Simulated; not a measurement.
**EuBr3 monolayer: how far a computed U hangs on its recipe**

Wanted: U for Eu in EuBr3 monolayer without fitting to experiment, with its cost and its spread between recipes.

Calculated with an electronic-structure code; functionals named at each step; plane waves, U on orthogonalised atomic orbitals unless named otherwise, collinear spin, no spin–orbit coupling.

In doubt: warnings of the run leave room for a lower electronic state (steps 4, 5), so energies may not be the lowest and differences between runs may mislead.

## Step 1: The structure

The cell holds 8 atoms: 2 Eu and 6 Br. Its edges and angles: a = 9.125 Å, b = 4.118 Å, c = 19.273 Å, α = 90.0°, β = 90.0°, γ = 90.0°. It derives from EuBr3. one layer cut from the bulk crystal, unrelaxed, 15 A of vacuum. Vacuum lies along c.

The cell comes from a database of computed structures, and need not be the one that the compound takes in experiment.

A spin of about 6 μB marks Eu³⁺ (4f⁶), whose orbital moment cancels the spin once spin–orbit coupling acts (J = 0), so a spin-only order is wrong in kind for the real crystal.

## Step 2: The magnetic state

The response depends on the magnetic state, so a state is chosen first, with a typed U.

2 starts were run under PBE with U = 6.12 eV on Eu f, ortho-atomic projectors; the lowest per atom is taken, and its run is shown. Energies are taken at zero occupation width.

input.yaml reads:

```yaml
crystal:
  lattice:
    - [9.124895, 0.0, 0.0]
    - [0.0, 4.117965, 0.0]
    - [0.0, 0.0, 19.272697]
  atoms:
    - { symbol: Eu, position: [0.25, 0.5, 0.496876], spin: 7.0 }
    - { symbol: Br, position: [0.434119, 0.0, 0.572681] }
    - { symbol: Br, position: [0.565881, 0.5, 0.427319] }
    - { symbol: Br, position: [0.934119, 0.5, 0.427319] }
    - { symbol: Br, position: [0.065881, 0.0, 0.572681] }
    - { symbol: Br, position: [0.25, 0.0, 0.389152] }
    - { symbol: Eu, position: [0.75, 0.0, 0.503124], spin: 7.0 }
    - { symbol: Br, position: [0.75, 0.5, 0.610848] }
magnetization:
  spin_polarized: true
kpoints:
  mp_grid: { grid: [3, 6, 1] }
hamiltonian:
  xc: pbe
  hubbard:
    sites: [{ species: Eu, l: f, u_eff: 6.12 }]
    projectors: ortho-atomic
scf:
  occupations: { method: fermi_dirac, width: 0.05 }
output:
  eigenvalues: true
```

Launch:

```console
dft run input.yaml --threads 4 --pin off --max-ram 8192MiB --backend cpu --events-out ev --progress --plain --runs-dir out
```

Numbers of over 12 decimals in the logs are rounded to 6 here.

Output:

```text
Engine: dft, aarch64-unknown-linux-gnu
Pseudopotentials: kind: paw
Pseudopotential: Eu, paw, valence charge 17, recommended cutoff 420 eV (normal), Eu.paw
Pseudopotential: Br, paw, valence charge 7, recommended cutoff 420 eV (normal), Br.paw
Functional definition: PBE
  parameter kappa = 0.804
  parameter beta = 0.066725
  exchange = pbe_x(kappa = kappa, mu = beta*pi^2/3)
  correlation = pbe_c(beta = beta)
Crystal: 8 atoms, lattice volume = 724.191 Å³
Basis set: ecut = 420 eV, 14151 PW (Γ)
Bands: 58, of which v1, the nominal top of the filled ones, is band 38 counted from 1 (37 counted from 0)
Symmetry: 8 space group operations
Space group: Pmmn (ITA 59), of the structure as read, at distance tolerance 9.0e-5 Å
Magnetic group: BNS 59.405 (UNI 503), of the structure as read, at distance tolerance 9.0e-5 Å
k-points: 8 of 18
Non-local potential: Eu, projectors of the file, l = 0: 3, l = 1: 2, l = 2: 2, l = 3: 3
Non-local potential: Br, projectors of the file, l = 0: 2, l = 1: 2, l = 2: 2
PAW form: soft (Blöchl's): semilocal exchange-correlation on the pseudo side does not see the compensation charge
PAW one-centre angular grid: Eu, 590 points (default); XC on 64 Gauss nodes
PAW one-centre angular grid: Br, 110 points (default); XC on 64 Gauss nodes
Initial density: superposition of atomic densities (neutral atoms: chi_scale 0, normalization atom)
Initial wavefunctions: pseudopotential atomic-orbital guess
Functional: x = pbe(κ = 0.804, μ = 0.219515), c = pbe(β = 0.066725)
[...]
Absolute magnetization: 13.5713 μB (∫|ρ↑−ρ↓|, with the PAW one-centre terms)
Spin contamination: 0.4567 ħ² per cell (⟨S²⟩ above its minimum at these occupations)
Per-site moments (μB) at R_I (Å): [(6.358855, 1.206147), (-0.077701, 1.250933), (-0.077701, 1.250933), (-0.077701, 1.250933), (-0.077701, 1.250933), (-0.118796, 1.206147), (6.358855, 1.206147), (-0.118796, 1.206147)]
Free energy (F): -34243.166999 eV
Harris-Foulkes:  -34243.166999 eV  (|F-HF|=3.12e-9)
Internal energy: -34243.120387 eV  (E = F + TS)
E sigma→0 (E₀):  -34243.143693 eV
Entropy (-TS):   -0.046612 eV (-5.827 meV/atom)
Fermi energy:    -3.125666 eV
--- Per-component energies (eV) ---
  E_band       = -878.168482
  E_kinetic    = 1517.600407
  E_local      = -31107.869140  (includes V_loc(G=0)·N_el)
  E_nonlocal   = 1319.103952
  E_hartree    = 14471.986726
  E_xc         = -1951.065783
  E_vxc        = -1039.193136  (∫ρ·V_xc dr)
  E_hubbard    = 1.625784  (on-site DFT+U / exact-exchange correction)
  E_vhub       = -36.057133  (the Hubbard potential's part of the band-sum identity)
  E_paw        = -26228.786624  (= ΣΔE_a)
  E_vpaw       = -475.731316  (= ΣTr[D̂ρ^β])
  E_aug_tail   = -0.000001  (compensation charges beyond the density's cutoff)
  E_ewald      = 7734.284292
  E_smearing   = -0.046612  (= −TS)
  E_closure    = -0.000000  (closes the sum)
  Σ components = -34243.166999   (vs F -34243.166999, Δ=0.00e0)
--- Band table (eV; the first three rows and the last of 16) ---
  k-point 0 ↑: bands = [... 34 lower, -4.4564, -4.4160, -4.2046, -4.0439, -4.0345, -3.8731, -3.4651, -3.4528, ... 16 higher]
  k-point 1 ↑: bands = [... 34 lower, -4.6421, -4.3964, -4.2071, -4.1825, -4.0836, -3.8915, -3.7059, -3.5069, ... 16 higher]
  k-point 2 ↑: bands = [... 34 lower, -4.5539, -4.4691, -4.2813, -4.2441, -4.2392, -4.2214, -3.7578, -3.7212, ... 16 higher]
  k-point 7 ↓: bands = [... 34 lower, 2.5372, 2.5372, 2.8767, 2.8767, 3.2759, 3.2759, 3.5389, 3.5389, ... 16 higher]
Occupation matrices written to <dir>
[key lines of the parts left out:]
SCF converged after 73 iterations (57 of them in the search for the orbital order of the open f shells)
Magnetization: 12.3071 μB (44.1535 up, 31.8465 down)
```

It took 3.2 min on 4 threads of Arm Neoverse V2, shared host; peak memory 2.4 GiB.

```tsv
start	atoms	final state	energy (meV an atom)
parallel ++	8	ferromagnetic	0.0
compensated +−	8	antiferromagnetic	0.5
```

Spin moment in the sphere by atom:

```tsv
atom	spin moment in the sphere (μB)
Eu1	6.36
Br2	-0.08
Br3	-0.08
Br4	-0.08
Br5	-0.08
Br6	-0.12
Eu7	6.36
Br8	-0.12
```

Spin density of the compensated +− start:

Spin density in the ca plane at fractional y = 0.000, with atoms of Br and Eu within 0.2 Å of it.

Ten even steps from '0' (-13 e/Å³) to '9' (0 e/Å³), each cell a mean:
```
99999999999999999999999999999999999999999999
99999999999999999999999999999999999999999999
99999999999999999999999999999999999999999999
99999999999999999999999999999999999999999999
99999999999999999999999868999999999999999999
99999999999999999999999504999999999999999999
99999999999999999999999736999999999999999999
99999999999999999999999989999999999999999999
99999999999999999999999999999999999999999999
99999999999999999999999999999999999999999999
99999999999999999999999999999999999999999999
99999999999999999999999999999999999999999999
99999999999999999999999999999999999999999999
99999999999999999999999999999999999999999999
99999999999999999999999999999999999999999999
99999999999999999999999999999999999999999999
99999999999999999999999999999999999999999999
99999999999999999999999999999999999999999999
99999999999999999999999999999999999999999999
99999999999999999999999999999999999999999999
99999999999999999999999999999999999999999999
99999999999999999999999999999999999999999999
99999999999999999999999999999999999999999999
99999999999999999999999999999999999999999999
```
Columns run along c (16.0 Å, from fractional 0.05 to 0.88 of the cell), rows up along a (9.1 Å). Atoms in or near the plane, at fractional coordinates: Br at (0.57, 0.43), Br at (0.57, 0.07), Br at (0.39, 0.25), Eu at (0.50, 0.75).

## Step 3: PBE

A run without U, to see what the plain functional makes of this start.

input.yaml: that of step 2 with these lines changed.

```diff
@@ -17,8 +17,5 @@
 kpoints:
-  mp_grid: { grid: [3, 6, 1] }
+  mp_grid: { grid: [3, 7, 1] }
 hamiltonian:
   xc: pbe
-  hubbard:
-    sites: [{ species: Eu, l: f, u_eff: 6.12 }]
-    projectors: ortho-atomic
 scf:
```

Output:

```text
[...]
Crystal: 8 atoms, lattice volume = 724.191 Å³
Basis set: ecut = 420 eV, 14151 PW (Γ)
Bands: 54, of which v1, the nominal top of the filled ones, is band 38 counted from 1 (37 counted from 0)
Symmetry: 8 space group operations
[...]
k-points: 8 of 21
[...]
Starting moments: Σ|m| = 14 μB on 2 of 8 sites
[...]
SCF iter   1: F=—  HF=-34244.690750 eV  |F-HF|=—  |Δ(HF+E_count)|=         —  Δρ=9.11e-3 (↑9.11e-3 ↓8.95e-3)  dr2=1.42e0  dr2_m=3.49e-1  M=12.217 μB ∫|m|=13.472 μB  β_m=0.30  ethr=1.86e-3  ⟨swp⟩=1.5  Hψ=4527  notcnv=0
[...]
spin=Collinear: LDOS preconditioning applied to the charge; magnetization (m = ρ↑ − ρ↓) channel mixes plain (no charge-response kernel on spin).
SCF iter   2: F=—  HF=-34244.782100 eV  |F-HF|=—  |Δ(HF+E_count)|=   9.13e-2  Δρ=6.77e-3 (↑5.55e-3 ↓6.77e-3)  dr2=7.22e-1  dr2_m=1.56e-1  M=12.172 μB ∫|m|=13.503 μB  β_m=0.48  ethr=1.86e-3  ⟨swp⟩=2.9  Hψ=1521  notcnv=0
[...]
SCF iter  12: F=-34245.030568 eV  HF=-34245.030568 eV  |F-HF|=2.37e-9  |Δ(HF+E_count)|=   4.93e-8  Δρ=7.63e-7 (↑7.63e-7 ↓2.33e-7)  dr2=6.03e-9  dr2_m=1.02e-9  M=12.113 μB ∫|m|=13.917 μB  ethr=1.32e-10  ⟨swp⟩=6.0  Hψ=2592  notcnv=0
SCF 1 converged in 12 iterations: F = -34245.030568 eV  dr2 = 6.03e-9
[...]
SCF converged after 12 iterations
Magnetization: 12.1132 μB (44.0566 up, 31.9434 down)
Absolute magnetization: 13.9119 μB (∫|ρ↑−ρ↓|, with the PAW one-centre terms)
[...]
Per-site moments (μB) at R_I (Å): [(6.396627, 1.206147), (-0.113235, 1.250933), (-0.113235, 1.250933), (-0.113235, 1.250933), (-0.113235, 1.250933), (-0.170359, 1.206147), (6.396627, 1.206147), (-0.170359, 1.206147)]
Free energy (F): -34245.030568 eV
[...]
Internal energy: -34244.905844 eV  (E = F + TS)
E sigma→0 (E₀):  -34244.968206 eV
Entropy (-TS):   -0.124724 eV (-15.591 meV/atom)
Fermi energy:    -3.044576 eV
[...]
--- Band table (eV; the first three rows and the last of 16) ---
  k-point 0 ↑: bands = [... 34 lower, -3.3469, -3.3439, -3.2712, -3.2555, -3.2006, -3.1802, -3.1272, -3.0988, ... 12 higher]
  k-point 1 ↑: bands = [... 34 lower, -3.3569, -3.3477, -3.3458, -3.3174, -3.2397, -3.1680, -3.1452, -3.1271, ... 12 higher]
  k-point 2 ↑: bands = [... 34 lower, -3.3831, -3.3774, -3.3523, -3.3362, -3.3210, -3.2364, -3.2304, -3.1859, ... 12 higher]
  k-point 7 ↓: bands = [... 34 lower, 1.1210, 1.1228, 1.1984, 1.2036, 1.2139, 1.2166, 1.2364, 1.2445, ... 12 higher]
```

Elapsed: 13 s, on 4 threads; peak memory 1.6 GiB; 49 s of CPU time.

This step gave:

| Property | Result |
| --- | --- |
| magnetization | 12.11 μB |
| final state | ferromagnetic |
| largest moment | 6.397 μB |

## Step 4: PBE, one cell

The cheapest recipe shifts the site in the one cell.

input.yaml: that of step 3 with these lines changed.

```diff
@@ -17,5 +17,8 @@
 kpoints:
-  mp_grid: { grid: [3, 7, 1] }
+  mp_grid: { grid: [2, 5, 1] }
 hamiltonian:
   xc: pbe
+  hubbard:
+    sites: [{ species: Eu, l: f, u_eff: linear-response }]
+    projectors: ortho-atomic
 scf:
```

Output:

```text
[...]
davidson cushion auto → off  (block headroom 9 ≥ Hubbard manifold empty extent 8; pin scf.eigensolver.cushion to override)
LR-U cycle 1: input U_eff = [0.000, 0.000] eV
Crystal: 8 atoms, lattice volume = 724.191 Å³
Basis set: ecut = 420 eV, 14151 PW (Γ)
Bands: 54, of which v1, the nominal top of the filled ones, is band 38 counted from 1 (37 counted from 0)
Symmetry: 8 space group operations
[...]
k-points: 6 of 10
[...]
Starting moments: Σ|m| = 14 μB on 2 of 8 sites
[...]
SCF iter  12: F=—  HF=-34245.025218 eV  |F-HF|=—  |Δ(HF+E_count)|=   1.84e-2  Δρ=6.30e-4 (↑6.30e-4 ↓1.35e-4)  dr2=2.39e-3  dr2_m=9.16e-4  M=12.126 μB ∫|m|=13.881 μB  β_m=0.30  ethr=6.64e-7  ⟨swp⟩=3.0  Hψ=1327  notcnv=0
[...]
spin-set hold released at iteration 12 (site moments contracting): the magnetisation degrees of freedom join the quasi-Newton model from the next iteration; the mixer history was flushed
SCF iter  13: F=—  HF=-34245.037873 eV  |F-HF|=—  |Δ(HF+E_count)|=   1.27e-2  Δρ=2.84e-3 (↑2.84e-3 ↓3.46e-4)  dr2=8.48e-2  dr2_m=1.17e-2  M=12.216 μB ∫|m|=14.036 μB  β_m=0.50  ethr=6.64e-7  ⟨swp⟩=3.9  Hψ=1749  notcnv=0  recentre
[...]
SCF iter  29: F=-34245.043153 eV  HF=-34245.043153 eV  |F-HF|=2.91e-11  |Δ(HF+E_count)|=  2.91e-11  Δρ=3.23e-8 (↑3.23e-8 ↓1.26e-8)  dr2=8.60e-12  dr2_m=2.02e-12  M=12.141 μB ∫|m|=13.899 μB  ethr=1.00e-12  ⟨swp⟩=2.0  Hψ=1116  notcnv=0
SCF 1 converged in 29 iterations: F = -34245.043153 eV  dr2 = 8.60e-12
[...]
Symmetry: 4 space group operations
[...]
SCF 2 converged in 22 iterations: F = -34244.961606 eV  dr2 = 4.98e-12
LR-U cycle 1: largest |computed − input| of the U and V asked for = 7.9020 eV
LR-U result after 1 cycle(s), on one cell, whose images are shifted too, at d_alpha = 0.0125 eV:
  orbit [0, 6]: n₀ = 6.5245, χ₀ = -2.6776 eV⁻¹, χ = -0.1200 eV⁻¹, U = 7.902 eV (written back: yes)
Signs of the perturbation — each orbit's converged response is one sign's alone; on orbit [0, 6], the minus sign is not solved: the plus sign's trace and free energy read its response alike
[...]
SCF 3 converged in 60 iterations: F = -34242.465038 eV  dr2 = 2.66e-8
Following the negative reading down, search 1: the free energy F (with its fill's electron-count term) along its direction. At the converged state itself: F - F(close) = +2.619e-10 eV
  point 1 (+, 4.0e-4 eV away): F - F(close) = -1.130e-4 eV
  point 2 (+, 1.6e-3 eV away): F - F(close) = -4.805e-4 eV
  point 3 (+, 6.4e-3 eV away): F - F(close) = -1.863e-3 eV
  point 4 (+, 2.6e-2 eV away): F - F(close) = -3.235e-3 eV
  point 5 (+, 1.0e-1 eV away): F - F(close) = +7.120e-2 eV
  point 6 (-, 1.6e-3 eV away): F - F(close) = -2.102e-4 eV
  point 7 (-, 6.4e-3 eV away): F - F(close) = +3.218e-4 eV
[...]
SCF 4 converged in 11 iterations: F = -34242.739974 eV  dr2 = 3.89e-9
The result is that of the SCF that stage 1 started: 0.27 eV lower in free energy than the state whose close was followed first; 91 iterations were spent on what was left
[...]
the search or the solves at the SCF's close seem to have found levels that the self-consistency loop had missed (the run counts 1). By its estimate they hold under 1e-12 electrons; where the run keeps them, the occupations were computed again with them
WARN: The SCF behind a search for a lower state had not converged behind 31 iterations. Another took its place, and the run ends on its state or on one found behind it. That no lower state lies beside that one is not known: compare its free energy with those of runs from other starting moments or densities.
SCF converged after 11 iterations
Magnetization: 12.1576 μB (44.0788 up, 31.9212 down)
Absolute magnetization: 13.0750 μB (∫|ρ↑−ρ↓|, with the PAW one-centre terms)
[...]
Per-site moments (μB) at R_I (Å): [(6.203113, 1.206147), (-0.058175, 1.250933), (-0.058175, 1.250933), (-0.058175, 1.250933), (-0.058175, 1.250933), (-0.081267, 1.206147), (6.203113, 1.206147), (-0.081267, 1.206147)]
Free energy (F): -34242.739974 eV
[...]
Internal energy: -34242.699462 eV  (E = F + TS)
E sigma→0 (E₀):  -34242.719718 eV
Entropy (-TS):   -0.040511 eV (-5.064 meV/atom)
Fermi energy:    -2.917977 eV
[...]
--- Band table (eV; the first three rows and the last of 12) ---
  k-point 0 ↑: bands = [... 34 lower, -4.5044, -4.4870, -4.2256, -4.0570, -3.9773, -3.8881, -3.4900, -3.4683, ... 12 higher]
  k-point 1 ↑: bands = [... 34 lower, -4.6918, -4.3748, -4.2815, -4.2756, -4.1198, -4.0249, -3.7044, -3.5554, ... 12 higher]
  k-point 2 ↑: bands = [... 34 lower, -4.4759, -4.4513, -4.4150, -4.2865, -4.2566, -4.1473, -3.8685, -3.7976, ... 12 higher]
  k-point 5 ↓: bands = [... 34 lower, 2.2111, 2.2111, 2.3386, 2.3386, 2.6187, 2.6187, 2.8523, 2.8523, ... 12 higher]
Occupation matrices written to <dir>
```

Wall time 4.7 min (4 threads); peak memory 2.1 GiB; 18 min of CPU time.

The response of each shell:

```tsv
site	electrons	χ₀ (1/eV)	χ (1/eV)	U (eV)
Eu1 and 1 alike	6.524	-2.678	-0.1200	7.90
```

For Eu1 the on-site elements alone give 1/χ₀ − 1/χ = 7.96 eV, the inverses of the full matrices 7.67 eV, and the program reports 7.90 eV, after an interpolation towards a dense mesh that it makes on unshifted meshes and on single cells of several shells. The state, moments and gap printed next belong to the closing SCF at this U.

This step gave:

```yaml
magnetization: 12.16 μB
final_state: ferromagnetic
largest_moment: 6.203 μB
```

U on Eu is 7.90 eV. All images of the site are shifted together here, so the value is not converged.

## Step 5: PBE, q-mesh 1×2×1

A mesh of wavevectors stands for a supercell in which the shifted site is farther from its images.

input.yaml: that of step 4 with these lines changed.

```diff
@@ -17,3 +17,3 @@
 kpoints:
-  mp_grid: { grid: [2, 5, 1] }
+  mp_grid: { grid: [2, 6, 1] }
 hamiltonian:
@@ -23,2 +23,3 @@
     projectors: ortho-atomic
+    lr: { qmesh: [1, 2, 1] }
 scf:
```

Output:

```text
[...]
LR-U cycle 1: input U_eff = [0.000, 0.000] eV
Crystal: 8 atoms, lattice volume = 724.191 Å³
Basis set: ecut = 420 eV, 14151 PW (Γ)
Bands: 54, of which v1, the nominal top of the filled ones, is band 38 counted from 1 (37 counted from 0)
Symmetry: 8 space group operations
[...]
k-points: 8 of 12
[...]
Starting moments: Σ|m| = 14 μB on 2 of 8 sites
[...]
SCF iter  31: F=-34245.043597 eV  HF=-34245.043597 eV  |F-HF|=7.28e-12  |Δ(HF+E_count)|=  7.28e-12  Δρ=2.44e-8 (↑2.44e-8 ↓2.80e-9)  dr2=4.06e-12  dr2_m=1.11e-12  M=12.155 μB ∫|m|=13.885 μB  ethr=1.00e-12  ⟨swp⟩=2.0  Hψ=1488  notcnv=0
SCF 1 converged in 31 iterations: F = -34245.043597 eV  dr2 = 4.06e-12
[...]
LR-U reference ψ shed before the perturbed-orbit SCFs — 0.18 GiB of wavefunction and exchange-operator storage released
NSCF: frozen V_eff on 8 k-points
[...]
DFPT response loops at q = (0, 0, 0) (fractional): preconditioner auto → none (partly filled bands, converged f_vac=0.641); β = 0.30; Broyden in place of MSR1
[...]
LR-U cycle 1: largest |computed − input| of the U and V asked for = 7.8497 eV
LR-U result after 1 cycle(s), on the 1×2×1 q mesh at shift [0, 0, 0]:
[...]
q = [0.0000, 0.0000, 0.0000], weight 0.5000: sites [0] shifted on 8 pairs of k-points with 54 bands, 12 passes, the loops' stops and last bands leave some 5.3e-5 eV⁻¹ in χ
[...]
point 1 (+, 4.0e-4 eV away): F - F(close) = -1.090e-4 eV
  point 2 (+, 1.6e-3 eV away): F - F(close) = -4.007e-4 eV
  point 3 (+, 6.4e-3 eV away): F - F(close) = -1.025e-3 eV
  point 4 (+, 2.6e-2 eV away): F - F(close) = +4.345e-3 eV
  point 5 (-, 4.0e-4 eV away): F - F(close) = -1.080e-4 eV
  point 6 (-, 1.6e-3 eV away): F - F(close) = -3.804e-4 eV
  point 7 (-, 6.4e-3 eV away): F - F(close) = -6.783e-4 eV
  point 8 (-, 2.6e-2 eV away): F - F(close) = +1.106e-2 eV
[...]
SCF 3 converged in 9 iterations: F = -34242.750862 eV  dr2 = 2.52e-8
[...]
Symmetry: 4 space group operations
[...]
SCF converged after 9 iterations
Magnetization: 12.1874 μB (44.0937 up, 31.9063 down)
Absolute magnetization: 13.0969 μB (∫|ρ↑−ρ↓|, with the PAW one-centre terms)
[...]
Per-site moments (μB) at R_I (Å): [(6.215348, 1.206147), (-0.057600, 1.250933), (-0.057600, 1.250933), (-0.057600, 1.250933), (-0.057600, 1.250933), (-0.080501, 1.206147), (6.215348, 1.206147), (-0.080501, 1.206147)]
Free energy (F): -34242.750862 eV
[...]
Internal energy: -34242.709312 eV  (E = F + TS)
E sigma→0 (E₀):  -34242.730087 eV
Entropy (-TS):   -0.041550 eV (-5.194 meV/atom)
Fermi energy:    -2.934149 eV
[...]
--- Band table (eV; the first three rows and the last of 16) ---
  k-point 0 ↑: bands = [... 34 lower, -4.5031, -4.4833, -4.2256, -4.0581, -3.9808, -3.8887, -3.4893, -3.4686, ... 12 higher]
  k-point 1 ↑: bands = [... 34 lower, -4.6873, -4.4219, -4.2131, -4.1961, -4.1132, -3.9174, -3.7187, -3.5279, ... 12 higher]
  k-point 2 ↑: bands = [... 34 lower, -4.5584, -4.5040, -4.3142, -4.2756, -4.2727, -4.2519, -3.7750, -3.7174, ... 12 higher]
  k-point 7 ↓: bands = [... 34 lower, 2.2351, 2.2351, 2.4378, 2.4378, 2.7732, 2.7732, 3.2225, 3.2225, ... 12 higher]
Occupation matrices written to <dir>
```

Elapsed: 7.2 min, on 4 threads; peak memory 2.5 GiB.

Bare and screened response, and U:

```tsv
site	electrons	χ₀ (1/eV)	χ (1/eV)	U (eV)
Eu1 and 1 alike	6.524	-3.351	-0.1220	7.85
```

For Eu1 the on-site elements alone give 1/χ₀ − 1/χ = 7.90 eV, the inverses of the full matrices 7.73 eV, and the program reports 7.85 eV, after an interpolation towards a dense mesh that it makes on unshifted meshes and on single cells of several shells. The state, moments and gap printed next belong to the closing SCF at this U.

Read from the output:

```
magnetization  : 12.19 μB
final state    : ferromagnetic
largest moment : 6.215 μB
```

U on Eu is 7.85 eV here against 7.90 eV (-0.7 %) in the run that differs in the way the response is sampled and in its k-mesh (PBE, one cell), at 1.5 times its CPU time.

(Part 1 of 2 ends here.)

[Logs and program files are shortened in this print: banners, set-up blocks, solver, clock and traceback lines can be left out without a mark of their own.]

[Logs are printed without paths, hosts, clocks, repeated set-up lines and the standing remarks that a program may print on its own settings, such as how far it seeks lower states.]

[Hosts, paths, dates, database ids (printed as entryN), source tags and the programs' standing remarks are cut or masked in the printed files.]

[Where a cell is said to come from a database of computed structures, the database is the Materials Project.]
